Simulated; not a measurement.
This Be₃ZnTe₄ structure is the end of a relaxation. The cell was found from a structure generator's guess, not taken from experiment.

All numbers below come from DFT PBE, scalar-relativistic, plane waves, PAW. Cutoff 420 eV, Γ-centred mesh, Gaussian smearing, no spin polarisation.

```
Be Zn Te
1.0
     4.08498    0.00000    0.00000
     0.00000    4.08498    0.00000
     0.00000    0.00000   11.65674
Be Zn Te
3 1 4
Direct
  0.00000 0.00000 0.23958
  0.00000 0.00000 0.76042
  0.50000 0.50000 0.00000
  0.50000 0.50000 0.50000
  0.50000 0.00000 0.35772
  0.00000 0.50000 0.64228
  0.50000 0.00000 0.88038
  0.00000 0.50000 0.11962
```

Energies over the elements count from the elements' standard structures at the same level, with no fitted energy shifts.

(1) What space group does it have?

(2) What is its formation energy per atom?

(3) Is it a metal?

Results:

(1) P-4m2 (No. 115), with Be and Zn ordered on zinc blende sites. Conventional cell: a = 4.085 Å, c = 11.657 Å. Be on a site of symmetry 2mm is surrounded by 4 Te at 2.46–2.48 Å; around Be on a site of symmetry -4m2 lie 4 Te at 2.47 Å; around Zn lie 4 Te at 2.63 Å; around Te on its first site lie 2 Be at 2.46 Å and 2 Zn at 2.63 Å; 1 more site not described.

(2) −0.370 eV/atom. Whether it is stable depends on the other phases of the system, which aren't compared here.

(3) No, the gap on the 8×8×4 mesh is 1.96 eV.

The last run used an 8×8×4 mesh (in the run's order of axes) for its 8-atom cell and Gaussian smearing of 0.02 eV. Spin–orbit coupling, which can matter for Te, is left out. Kohn–Sham gaps at this level usually fall short of measured ones. The missing spin–orbit coupling can work the other way here. The reference form of Te is held partly by dispersion forces, which this level lacks. Symmetry constrained the relaxation, so the result can be a saddle point.

Wall time of the runs with 8 atoms in the input, where recorded: PBE single point, 4.3 s; PBE cell relaxation (2 runs), 28 s to 2 min each. They ran on one thread of Intel Xeon 6975P-C (Granite Rapids). Launch command: `dft run input.yaml --threads 1 --pin off --max-ram 2560MiB --backend cpu --events-out ev --progress --plain --runs-dir out`. The times give a sense of scale, and aren't a controlled comparison. The hosts were shared, so the times are rough. The program was a development build.
